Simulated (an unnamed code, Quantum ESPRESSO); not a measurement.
# silicene, 1 layer in a field-effect set-up, part 2 of 7

How rigid are the bands of silicene, 1 layer under field-effect doping?

Quantum ESPRESSO 7.5; plane-wave DFT, PBE, PseudoDojo norm-conserving pseudopotentials; geometry by the unnamed code with PAW datasets.

So far. Step 2 (Relaxation with the unnamed code): Little changed from the start: no atom moved by 0.005 Å and no cell edge by 0.1 %.

## Step 3: Ground state: neutral sheet, no gate

The neutral sheet is the reference for densities and bands.

Level of this step: plane-wave DFT, PBE, PseudoDojo norm-conserving pseudopotentials (Quantum ESPRESSO 7.5).

File g0.in:

```
&control
  prefix = 'g0'
  outdir = './out'
  pseudo_dir = './pseudo'
  calculation = 'scf'
  tprnfor = .true.
  tefield = .true.
  dipfield = .true.
/
&system
  ibrav = 0
  nat = 2
  ntyp = 1
  ecutwfc = 28
  ecutrho = 112
  occupations = 'smearing'
  smearing = 'fd'
  degauss = 0.004
  edir = 3
  emaxpos = 0.246352
  eopreg = 0.01
  eamp = 0.0
  nbnd = 10
/
&electrons
  conv_thr = 1e-07
  mixing_beta = 0.4
  electron_maxstep = 120
  mixing_mode = 'local-TF'
/
ATOMIC_SPECIES
  Si  28.0850  Si.dojo-sr-pbe-0.4.1-standard.upf
CELL_PARAMETERS angstrom
  3.86999999997357 0.00000000000000 0.00000000000000
  -1.93499999998679 3.35151831262289 0.00000000000000
  0.00000000000000 0.00000000000000 22.45000000000000
ATOMIC_POSITIONS crystal
  Si  0.666666666667 0.333333333333 0.489977728300
  Si  0.333333333333 0.666666666667 0.510022271700
K_POINTS automatic
  12 12 1 0 0 0
```

Started as:

```bash
> OMP_NUM_THREADS=1 mpirun -n 2 pw.x -nk 2 -in g0.in > g0.out
```

The log of the run:

```text
Program PWSCF v.7.5 starts
[citation notice left out]

     Parallel version (MPI & OpenMP), running on       2 processor cores
     Number of MPI processes:                 2
     Threads/MPI process:                     1

     MPI processes distributed on     1 nodes
[...]
Current dimensions of program PWSCF are:
     Max number of different atomic species (ntypx) = 10
     Max number of k-points (npk) =  40000
     Max angular momentum in pseudopotentials (lmaxx) =  4
     Presently no symmetry can be used with electric field

     K-points division:     npool     =       2
     Subspace diagonalization in iterative solution of the eigenvalue problem:
     a serial algorithm will be used

     G-vector sticks info
     --------------------
     sticks:   dense  smooth     PW     G-vecs:    dense   smooth      PW
     Sum         421     421    139                39431    39431    7673

     Using Slab Decomposition

     bravais-lattice index     =            0
     lattice parameter (alat)  =       7.3132  a.u.
     unit-cell volume          =    1965.0134 (a.u.)^3
     number of atoms/cell      =            2
     number of atomic types    =            1
     number of electrons       =         8.00
     number of Kohn-Sham states=           10
     kinetic-energy cutoff     =      28.0000  Ry
     charge density cutoff     =     112.0000  Ry
     scf convergence threshold =      1.0E-07
     mixing beta               =       0.4000
     number of iterations used =            8  local-TF  mixing
     Exchange-correlation= PBE
                           (   1   4   3   4   0   0   0)

     celldm(1)=   7.313240  celldm(2)=   0.000000  celldm(3)=   0.000000
     celldm(4)=   0.000000  celldm(5)=   0.000000  celldm(6)=   0.000000

     crystal axes: (cart. coord. in units of alat)
               a(1) = (   1.000000   0.000000   0.000000 )
               a(2) = (  -0.500000   0.866025   0.000000 )
               a(3) = (   0.000000   0.000000   5.801034 )

     reciprocal axes: (cart. coord. in units 2 pi/alat)
               b(1) = (  1.000000  0.577350 -0.000000 )
               b(2) = (  0.000000  1.154701  0.000000 )
               b(3) = (  0.000000 -0.000000  0.172383 )

     PseudoPot. # 1 for Si read from file:
     ./pseudo/Si.dojo-sr-pbe-0.4.1-standard.upf
     Pseudo is Norm-conserving + core correction, Zval =  4.0
     Generated using ONCVPSP code by D. R. Hamann
     Using radial grid of 1510 points,  6 beta functions with:
                l(1) =   0
                l(2) =   0
                l(3) =   1
                l(4) =   1
                l(5) =   2
                l(6) =   2

     atomic species   valence    mass     pseudopotential
     Si                4.00    28.08500     Si( 1.00)

     No symmetry found

   Cartesian axes

     site n.     atom                  positions (alat units)
         1        Si     tau(   1) = (   0.5000000   0.2886751   2.8423773  )
         2        Si     tau(   2) = (  -0.0000000   0.5773503   2.9586563  )

     number of k points=    74  Fermi-Dirac smearing, width (Ry)=  0.0040
                       cart. coord. in units 2pi/alat
        k(    1) = (   0.0000000   0.0000000   0.0000000), wk =   0.0138889
        k(    2) = (   0.0000000   0.0962250   0.0000000), wk =   0.0277778
        k(    3) = (   0.0000000   0.1924501   0.0000000), wk =   0.0277778
        k(    4) = (   0.0000000   0.2886751   0.0000000), wk =   0.0277778
        k(    5) = (   0.0000000   0.3849002   0.0000000), wk =   0.0277778
        k(    6) = (   0.0000000   0.4811252   0.0000000), wk =   0.0277778
        k(    7) = (   0.0000000  -0.5773503   0.0000000), wk =   0.0138889
        k(    8) = (   0.0833333   0.0481125   0.0000000), wk =   0.0277778
        k(    9) = (   0.0833333   0.1443376   0.0000000), wk =   0.0277778
        k(   10) = (   0.0833333   0.2405626   0.0000000), wk =   0.0277778
[...]
k(   74) = (  -0.5000000  -0.8660254   0.0000000), wk =   0.0138889

     Dense  grid:    39431 G-vectors     FFT dimensions: (  25,  25, 144)

     Initial potential from superposition of free atoms

     starting charge       7.9988, renormalised to       8.0000

     negative rho (up, down):  1.510E-04 0.000E+00

     Adding external electric field

     Computed dipole along edir(3) :
        Dipole                0.0000 Ry au,          0.0000 Debye
        Dipole field          0.0000 Ry au,

        Potential amp.       -0.0000 Ry
        Total length         42.0001 bohr

     Starting wfcs are    8 randomized atomic wfcs +    2 random wfcs

     Self-consistent Calculation

     iteration #  1     ecut=    28.00 Ry     beta= 0.40
     Davidson diagonalization with overlap
     ethr =  1.00E-02,  avg # of iterations =  6.8

     Threshold (ethr) on eigenvalues was too large:
     Diagonalizing with lowered threshold

     Davidson diagonalization with overlap
     ethr =  8.05E-04,  avg # of iterations =  1.4

     negative rho (up, down):  1.517E-08 0.000E+00

     Adding external electric field

     Computed dipole along edir(3) :
        Dipole               -0.0298 Ry au,         -0.0757 Debye
        Dipole field         -0.0002 Ry au,

        Potential amp.        0.0160 Ry
        Total length         42.0001 bohr

     total energy              =     -16.84276576 Ry
     estimated scf accuracy    <       0.06703709 Ry

     iteration #  2     ecut=    28.00 Ry     beta= 0.40
[...]
Dipole               -0.1370 Ry au,         -0.3481 Debye
[...]
total energy              =     -16.82888012 Ry
     estimated scf accuracy    <       0.03765045 Ry

     iteration #  3     ecut=    28.00 Ry     beta= 0.40
[...]
Dipole               -0.2056 Ry au,         -0.5226 Debye
[...]
total energy              =     -16.83167964 Ry
     estimated scf accuracy    <       0.00336412 Ry

     iteration #  4     ecut=    28.00 Ry     beta= 0.40
[...]
Dipole               -0.2411 Ry au,         -0.6129 Debye
[...]
total energy              =     -16.83134450 Ry
     estimated scf accuracy    <       0.00252710 Ry

     iteration #  5     ecut=    28.00 Ry     beta= 0.40
[...]
negative rho (up, down):  3.023E-04 0.000E+00

[...]
Dipole               -0.2357 Ry au,         -0.5992 Debye
[...]
total energy              =     -16.83105402 Ry
     estimated scf accuracy    <       0.00168884 Ry

     iteration #  6     ecut=    28.00 Ry     beta= 0.40
[...]
negative rho (up, down):  6.248E-04 0.000E+00

[...]
Dipole               -0.1798 Ry au,         -0.4569 Debye
[...]
total energy              =     -16.83091301 Ry
     estimated scf accuracy    <       0.00091021 Ry

     iteration #  7     ecut=    28.00 Ry     beta= 0.40
[...]
negative rho (up, down):  1.630E-04 0.000E+00

[...]
Dipole               -0.0969 Ry au,         -0.2462 Debye
[...]
total energy              =     -16.83070547 Ry
     estimated scf accuracy    <       0.00068252 Ry

     iteration #  8     ecut=    28.00 Ry     beta= 0.40
[...]
negative rho (up, down):  2.037E-03 0.000E+00

[...]
Dipole               -0.0259 Ry au,         -0.0659 Debye
[...]
total energy              =     -16.83060825 Ry
     estimated scf accuracy    <       0.00028805 Ry

     iteration #  9     ecut=    28.00 Ry     beta= 0.40
[...]
c_bands:  1 eigenvalues not converged
[...]
negative rho (up, down):  2.039E-03 0.000E+00

[...]
Dipole               -0.0087 Ry au,         -0.0221 Debye
[...]
total energy              =     -16.83060835 Ry
     estimated scf accuracy    <       0.00007735 Ry

     iteration # 10     ecut=    28.00 Ry     beta= 0.40
[...]
c_bands:  1 eigenvalues not converged
[...]
negative rho (up, down):  1.555E-03 0.000E+00

[...]
Dipole               -0.0082 Ry au,         -0.0209 Debye
[...]
total energy              =     -16.83061037 Ry
     estimated scf accuracy    <       0.00001898 Ry

     iteration # 11     ecut=    28.00 Ry     beta= 0.40
[...]
negative rho (up, down):  7.445E-04 0.000E+00

[...]
Dipole               -0.0032 Ry au,         -0.0081 Debye
[...]
total energy              =     -16.83060555 Ry
     estimated scf accuracy    <       0.00000933 Ry

     iteration # 12     ecut=    28.00 Ry     beta= 0.40
[...]
c_bands:  1 eigenvalues not converged
     c_bands:  1 eigenvalues not converged
     c_bands:  1 eigenvalues not converged
[...]
negative rho (up, down):  6.447E-04 0.000E+00

[...]
Dipole               -0.0021 Ry au,         -0.0053 Debye
[...]
total energy              =     -16.83060626 Ry
     estimated scf accuracy    <       0.00000171 Ry

     iteration # 13     ecut=    28.00 Ry     beta= 0.40
[...]
negative rho (up, down):  9.807E-05 0.000E+00

[...]
Dipole               -0.0002 Ry au,         -0.0005 Debye
[...]
total energy              =     -16.83060548 Ry
     estimated scf accuracy    <       0.00000090 Ry

     iteration # 14     ecut=    28.00 Ry     beta= 0.40
[...]
c_bands:  1 eigenvalues not converged
     c_bands:  1 eigenvalues not converged
[...]
Dipole               -0.0001 Ry au,         -0.0002 Debye
[...]
End of self-consistent calculation

          k = 0.0000 0.0000 0.0000 (  4955 PWs)   bands (ev):

   -14.1552  -6.2369  -4.3341  -4.3341  -1.2383  -0.4851  -0.1008  -0.1008
     1.2309   1.3884

          k = 0.0000 0.0962 0.0000 (  4897 PWs)   bands (ev):

   -14.0745  -6.1825  -4.9422  -4.4778  -0.8278  -0.4315  -0.0242   0.1992
     1.3218   1.4739

          k = 0.0000 0.1925 0.0000 (  4883 PWs)   bands (ev):

   -13.8339  -6.3854  -5.7238  -4.8077  -0.9777  -0.3114   0.9915   1.0122
     1.5909   1.6678

          k = 0.0000 0.2887 0.0000 (  4901 PWs)   bands (ev):

   -13.4401  -7.5550  -5.4636  -5.1664  -1.4071  -0.4073   1.2782   2.0497
     2.0880   2.2685

          k = 0.0000 0.3849 0.0000 (  4895 PWs)   bands (ev):

   -12.9106  -8.7463  -5.4613  -4.9770  -1.7892  -1.0601   1.4567   2.6746
     2.9037   3.1951

          k = 0.0000 0.4811 0.0000 (  4930 PWs)   bands (ev):

   -12.3071  -9.7635  -5.6499  -4.4215  -2.1293  -1.7799   2.0315   3.4213
     3.5577   3.7066

[...]
the Fermi energy is    -3.0786 ev

!    total energy              =     -16.83060585 Ry
     estimated scf accuracy    <       0.00000003 Ry
     smearing contrib. (-TS)   =      -0.00015493 Ry
     internal energy E=F+TS    =     -16.83045091 Ry

     The total energy is F=E-TS. E is the sum of the following terms:
     one-electron contribution =     -94.36324504 Ry
     hartree contribution      =      47.94767426 Ry
     xc contribution           =      -6.02044253 Ry
     ewald contribution        =      35.60556240 Ry
     electric field correction =       0.00000000 Ry

     convergence has been achieved in  14 iterations

     Forces acting on atoms (cartesian axes, Ry/au):

     atom    1 type  1   force =     0.00000005    0.00000003   -0.00016013
     atom    2 type  1   force =    -0.00000005   -0.00000003    0.00016013

     Total force =     0.000226     Total SCF correction =     0.000036
     SCF correction compared to forces is large: reduce conv_thr to get better values

[...]
=------------------------------------------------------------------------------=
   JOB DONE.
=------------------------------------------------------------------------------=
[key lines of the parts left out:]
Dipole field         -0.0000 Ry au,
```

Hardware: 2 MPI ranks of Arm Neoverse V1, shared host.

This step gave:

| Quantity | Value |
| --- | --- |
| free energy | -228.9921 eV |
| energy at zero smearing | -228.9910 eV |
| Fermi energy | -3.079 eV |
| dipole along the normal | -4.16e-5 e·Å |
| valence top, on the run's zero | -3.079 eV |
| conduction bottom, on the run's zero | -3.078 eV |
| gap by band count | 7.94e-5 eV |

By band count these two levels touch or overlap: there is no gap, and they are no band edges.

The run needed 14 iterations to bring the estimated error under 1e-07 Ry.

## Step 4: Valence density

The density shows how far the electrons spill into the vacuum.

File g0.rho.in:

```
&inputpp
  prefix = 'g0'
  outdir = './out'
  filplot = 'g0.rho.dat'
  plot_num = 0
/
```

Started as:

```bash
> OMP_NUM_THREADS=1 mpirun -n 2 pp.x -in g0.rho.in > g0.rho.out
```

The log of the run:

```text
[banner, memory and clock lines left out]
Program POST-PROC v.7.5 starts

          URL

     ./out/g0.save/

     IMPORTANT: XC functional enforced from input :
     Exchange-correlation= PBE
                           (   1   4   3   4   0   0   0)
     Any further DFT definition will be discarded
     Please, verify this is what you really want

     Adding external electric field

     Computed dipole along edir(3) :
        Dipole               -0.0001 Ry au,         -0.0002 Debye
        Dipole field         -0.0000 Ry au,

        Potential amp.        0.0000 Ry
        Total length         42.0001 bohr

     Calling punch_plot, plot_num =   0
     Writing data to file  g0.rho.dat
     Message from routine chdens:
     namelist plot not found or invalid, exiting
```

Read from the output:

* electrons by integration: 8.000 e

Mean over planes. Valence density, planar mean against z:

z (Å), valence density, planar mean (e/Å³) and a bar:
```
      6.5      0.000 
      7.0      0.000 
      7.5      0.000 
      8.0      0.001 
      8.5      0.002 
      9.0      0.008 #
      9.5      0.029 ###
     10.0      0.094 ##########
     10.5      0.208 #####################
     11.0      0.291 ##############################
     11.5      0.286 ##############################
     12.0      0.197 ####################
     12.5      0.084 #########
     13.0      0.026 ###
     13.5      0.007 #
     14.0      0.002 
     14.5      0.000 
     15.0      0.000 
     15.5      0.000
```

Valence density in the ca plane at fractional y = 0.333, with atoms of Si within 0.2 Å of it. It is the smooth field of the valence electrons, not physical close to the nuclei.

Ten even steps from '0' (0.00 e/Å³) to '9' (0.42 e/Å³), each cell a mean:
```
00000000000000000000000001247997420000000000
00000000000000000000000001378897420000000000
00000000000000000000000001475247420000000000
00000000000000000000000001474146420000000000
00000000000000000000000001478888420000000000
00000000000000000000000001257997420000000000
00000000000000000000000000135775310000000000
00000000000000000000000000123555310000000000
00000000000000000000000000123555310000000000
00000000000000000000000000124675310000000000
```
Columns run along c (16.0 Å, from fractional 0.02 to 0.73 of the cell), rows up along a (3.9 Å). Atoms in or near the plane, at fractional coordinates: Si at (0.49, 0.67).

## Step 5: Potential by pp.x

The neutral sheet's potential is written as the reference.

File g0.pot.in:

```
&inputpp
  prefix = 'g0'
  outdir = './out'
  filplot = 'g0.pot.dat'
  plot_num = 11
/
```

Started as:

```bash
> OMP_NUM_THREADS=1 mpirun -n 2 pp.x -in g0.pot.in > g0.pot.out
```

(Part 2 of 7 ends here.)

[Logs are printed without paths, hosts, clocks, repeated set-up lines and the standing remarks that a program may print on its own settings, such as how far it seeks lower states.]

[Hosts, paths, dates, database ids (printed as entryN), source tags and the programs' standing remarks are cut or masked in the printed files.]

[Maps of the electrostatic potential energy from the unnamed code leave out the sawtooth potential of an applied field or a dipole correction, so their vacuum need not be flat; planar profiles and work functions include it.]
